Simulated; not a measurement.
Relaxed sheet of InSb (a trial structure of the honeycomb type), cell area A = 18.682 Å²:

```
CELL_PARAMETERS angstrom
4.64457 0.00000 0.00000
-2.32228 4.02232 0.00000
0.00000 0.00000 28.00000
ATOMIC_POSITIONS crystal
In 0.33333 0.66667 0.51393
Sb 0.66667 0.33333 0.48607
```

Level of theory: DFT PBE+D3(BJ), scalar-relativistic, plane waves, PAW. Settings: cutoff 420 eV, Γ-centred mesh 6×6×1 on the computed 2-atom cell, Gaussian smearing of 0.02 eV; no spin polarisation. The sheet is isolated along c (Coulomb cut-off).

Under biaxial strain, atoms relaxed, stress positive in compression; ΔE is the free energy at this smearing, of which the stress is the derivative:

```
strain (%)  σxx (N/m)  σyy (N/m)  ΔE (meV/cell) thickness (Å)
        -2      0.887      0.887          20.00          0.841
        +2     -0.764     -0.764          18.59          0.731
```

**Question.** Which in-plane elastic constants follow from the stresses?

**Answer.** With εxx = εyy = ε the tension along x is (C11 + C12)ε. The central difference gives C11 + C12 = (0.887 − (-0.764))/0.04 = 41.3 N/m and C22 + C12 = 41.3 N/m. The layer modulus for a change of area, (C11 + C22 + 2C12)/4, is 20.6 N/m.

**Question.** Do the energies agree?

**Answer.** The second difference [ΔE(−ε) + ΔE(+ε)]/(A·ε²) = (20.00 + 18.59) meV/(18.682 Å² × 0.0004) × 16.02 N/m per eV/Å² = 82.7 N/m should equal C11 + C22 + 2C12 = 82.5 N/m; they differ by 0.2 %, so the two routes agree. The stress in compression and in tension differ in size because of the third-order constants.

**Question.** The unstrained thickness between the outer atoms is 0.780 Å. How does it respond?

**Answer.** d ln t/dε = (0.731 − 0.841)/(0.780 × 0.04) = -3.53: the sheet thins as it is stretched, as its bonds turn towards the plane.

The sheet resists a uniform change of area only modestly, with a layer modulus of 20.6 N/m, far below that of graphene. This fits long In–Sb bonds and weak π overlap between diffuse 5p orbitals, which also favours buckling through partial sp³ character. Strain is shared between bond stretching and flattening of the buckle. Were the bonds rigid, so shallow a buckle would have to thin far more steeply than the computed -3.53, so the bonds themselves must take up much of the strain. That large value reflects the geometric leverage of a small buckling height and isn't a Poisson ratio in the continuum sense. The larger stress in compression than in tension is the usual anharmonic behaviour, as bonds stiffen when shortened and soften when stretched. The equal stresses along x and y follow from the threefold symmetry of the lattice. Equal biaxial strain leaves C11 and C12 unseparated, so neither the in-plane Poisson ratio nor the resistance to shear, and hence full elastic stability, is established.

Wall time of the runs with 2 atoms in the input, where recorded: PBE+D3(BJ) relaxation (5 runs), 20 to 31 s each on one thread of Intel Xeon 6975P-C (Granite Rapids); PBE+D3(BJ) cell relaxation, 39 s on one thread of Arm Neoverse V1. Launch command: `dft run input.yaml --threads 1 --pin off --max-ram 2560MiB --backend cpu --events-out ev --progress --plain --runs-dir out`. Each time covers all that its run computed. The hosts were shared, and the program was a development build.
